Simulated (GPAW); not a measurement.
# RuN in GPAW: the effect of functional

RuN:

```
Ru N
1.0
     0.00000    2.25483    2.25483
     2.25483    0.00000    2.25483
     2.25483    2.25483    0.00000
Ru N
1 1
Direct
  0.50000 0.50000 0.50000
  0.00000 0.00000 0.00000
```

The cell comes from a database or a generator and needn't be the stable form of this composition.

| Quantity | Value |
| --- | --- |
| Program | GPAW 26.7.0 |
| Cutoff | 680 eV |
| Basis | pw |
| k mesh | 10 × 10 × 10 |
| Occupations | fermi-dirac, width 0.05 eV |
| Spin | no spin polarisation |
| Task of each run | phonons |

The series moves functional from these settings.

```tsv
functional	volume per atom (A^3/atom)	pressure (GPa)	lowest frequency (cm^-1)
LDA	9.358	0.00363	-298.1
PBEsol	9.589	-0.004404	-297.9
PBE	?	?	?
RPBE	10.13	-0.01541	-343.2
AM05	9.534	0.002565	-290.4
WC	9.645	-0.07628	-310.1
```

Question: What does the run at PBE give?

Answer: Volume per atom (A^3/atom) 9.934; pressure (GPa) -0.03143; lowest frequency (cm^-1) -332.1.

Time and hardware: the GPAW run behind this (2 atoms in its input) took 18 min on one thread of Intel Xeon Platinum 8375C (Ice Lake). The host was shared with other jobs, which can slow a run.
